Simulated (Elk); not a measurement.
## Core levels through a slab: Pt (100), 4 layers

The slab, cut from the fcc crystal, was relaxed on PAW files and then solved with all electrons:

```xyz
4
Lattice="2.7534 0.0000 0.0000 0.0000 2.7534 0.0000 0.0000 0.0000 18.8408" Properties=species:S:1:pos:R:3 pbc="T T T"
Pt    0.6883    0.6883    6.5704
Pt    2.0650    2.0650    8.4587
Pt    0.6883    0.6883   10.3821
Pt    2.0650    2.0650   12.2704
```

Level of theory: DFT with LDA, scalar-relativistic, in Elk 11.2.3 (with local patches); a Γ-centred 13×13×1 k mesh, Fermi–Dirac smearing of 0.05 eV, R·Kmax = 7, lmax = 8, sphere radii Pt 2.46 bohr, no spin polarisation. all-electron APW+lo with Dirac cores.

Spin–orbit coupling is left out of the bands (the Dirac cores keep it), which matters for the heavy atoms. Elk's basis wasn't converged run by run.

Kohn–Sham Pt 4f7/2 levels count as depth below the Fermi level.

```json
{"atom": "Pt1", "height (Å)": "0.00", "level (eV)": "65.24", "sphere charge (e)": "76.282"}
{"atom": "Pt2", "height (Å)": "1.89", "level (eV)": "65.94", "sphere charge (e)": "76.425"}
```

Question: What work function follows from the Coulomb potential in the vacuum?

Answer: 6.11 eV.

Question: With a whole 4f7/2 hole on the outer or on the middle atom of every cell, what is the shift of the outer atom?

Answer: -0.71 eV (total-energy difference; 70.58 against 71.29 eV), where the ground-state levels alone give -0.71 eV. The difference, 0.00 eV, is the final state's part, for a whole layer of holes, and lies within the error of the set-up. The hole is shared by both spins, which puts the absolute values above those of a spin-polarised hole, and the one-sided hole has no dipole correction.

Cost: 4 timed runs behind this (inputs of 2 to 4 atoms) took 16 to 94 s of wall time each, on 2 threads of Arm Neoverse V1. Launch command: `OMP_NUM_THREADS=2 elk`. The hosts were shared, so the times are rough.
